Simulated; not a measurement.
## BaGa2H2: reading a single point

```
H Ba Ga
1.0
     2.18246    3.87333   -0.01938
    -2.19833    3.88249   -0.04413
     0.02678   -0.03967    4.78629
H Ba Ga
2 1 2
Direct
  0.33475 0.32481 0.17042
  0.70564 0.61458 0.87165
  0.00328 0.99248 0.01016
  0.36598 0.31579 0.48766
  0.64604 0.65636 0.50408
```

The numbers come from plane-wave PAW DFT: BLYP, no spin polarisation, 420 eV, 5×5×4 (shifted by 0.5, 0, 0 steps) k points, fermi-dirac occupations (width 0.1 eV). Nothing was relaxed.

(1) What happens at the Fermi level?

(2) Which element gives electrons and which takes them?

(3) What is the formation energy?

(4) What does the stress say?

Origin: a strained cell with displaced atoms, so it need not be a known compound. Caveats: the k mesh is coarse if the cell is a metal; atoms or cell far from equilibrium; forces of this functional can be a tenth off on these datasets.

## Answers

(1) It is a semimetal on this mesh, with about 0.085 states/eV a cell as the mean within 0.25 eV of the Fermi level, mostly Ga p (74 %).

(2) Bader charges in e: Ba +1.27, Ga -0.10, H -0.54. In the mean Ba gives up most and H takes most.

(3) -0.30 eV an atom against the elements' usual phases (free molecules for gases, crystals otherwise, with no correction for O₂ or N₂), so it is bound against them; other compounds may still compete. Relaxing would lower it.

(4) The pressure is 10.0 GPa (compression positive), so with the atoms held at these fractions the cell would first expand; the forces are large, so a full relaxation may end otherwise. The principal stresses 8.1, 9.3, 12.6 GPa differ, so its shape would change too.

Time and hardware: the run behind this (5 atoms in its input) needed 53 s of wall time on 2 threads (processor not recorded). The program was a development build.
